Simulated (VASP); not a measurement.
From VASP inputs to the unnamed code: Cs2O (strained antifluorite)

INCAR

```
NBANDS = 19
LCHARG = .FALSE.
ISIF = 2
LASPH = .TRUE.
PREC = Accurate
NSW = 0
ENCUT = 520
NELM = 120
ISMEAR = -1
LWAVE = .FALSE.
SIGMA = 0.02
LREAL = .FALSE.
IBRION = -1
EDIFF = 1E-7
GGA = PE
```

KPOINTS

```
KPOINTS created by Atomic Simulation Environment
0
Gamma
6 6 6
0 0 0
```

KPOINTS_OPT

```
special points
7
Reciprocal
0.0000000000 0.0000000000 0.0000000000 1
0.5000000000 0.0000000000 0.5000000000 1
0.6250000000 0.2500000000 0.6250000000 1
0.3750000000 0.3750000000 0.7500000000 1
0.5000000000 0.5000000000 0.5000000000 1
0.5000000000 0.2500000000 0.7500000000 1
0.0000000000 0.5000000000 0.5000000000 1
```

POSCAR

```
O  Cs
 1.0000000000000000
     0.2793815013000000    3.7671323016999998    3.7671323016999998
     3.7671323016999998    0.2793815013000000    3.7671323016999998
     3.7671323016999998    3.7671323016999998    0.2793815013000000
 O   Cs
   1   2
Cartesian
 -0.0000000000000000 -0.0000000000000000  0.0000000000000000
  1.9663107774016977  1.9663107774016977  1.9663107774016972
  5.8473353272983033  5.8473353272983033  5.8473353272983033
```

VASP ran with the recommended PBE PAW datasets (24 valence electrons in the cell).

Problem. Translate these files to an unnamed-code input.

Solution. 

```yaml
crystal:
  lattice:
    - [0.2793815013, 3.7671323017, 3.7671323017]
    - [3.7671323017, 0.2793815013, 3.7671323017]
    - [3.7671323017, 3.7671323017, 0.2793815013]
  atoms:
    - { symbol: O, position: [0.0, 0.0, 0.0] }
    - { symbol: Cs, position: [0.251650862, 0.251650862, 0.251650862] }
    - { symbol: Cs, position: [0.748349138, 0.748349138, 0.748349138] }
kpoints:
  mp_grid: { grid: [6, 6, 6] }
  band_path:
    path:
      - [0.0, 0.0, 0.0]
      - [0.5, 0.0, 0.5]
      - [0.625, 0.25, 0.625]
      - [0.375, 0.375, 0.75]
      - [0.5, 0.5, 0.5]
      - [0.5, 0.25, 0.75]
      - [0.0, 0.5, 0.5]
    npoints: 1
hamiltonian:
  xc: pbe
scf:
  occupations: { method: fermi_dirac, width: 0.02 }
  n_extra_bands: 4
output:
  forces: true
  stress: true
  eigenvalues: true
  write_density: true
  write_potential: true
  elf: true
  volumetric_format: npy
```

Other inputs would serve too.

```tsv
	VASP	unnamed code
gap between bands v and c	1.58 eV	1.59 eV
least direct gap	1.86 eV	1.88 eV
pressure	0.6 GPa	0.5 GPa
```

Datasets and cutoffs are each program's own. VASP's cell holds 24 valence electrons and the unnamed code's 24. The unnamed code's stress includes a Pulay correction; VASP's doesn't.

The PBE single point behind this (3 atoms in its input) took 73 s (wall time) on one MPI rank of Intel Xeon Platinum 8488C. Launch command: `mpirun -np 1 vasp_std`. The host was shared, so the time is rough.
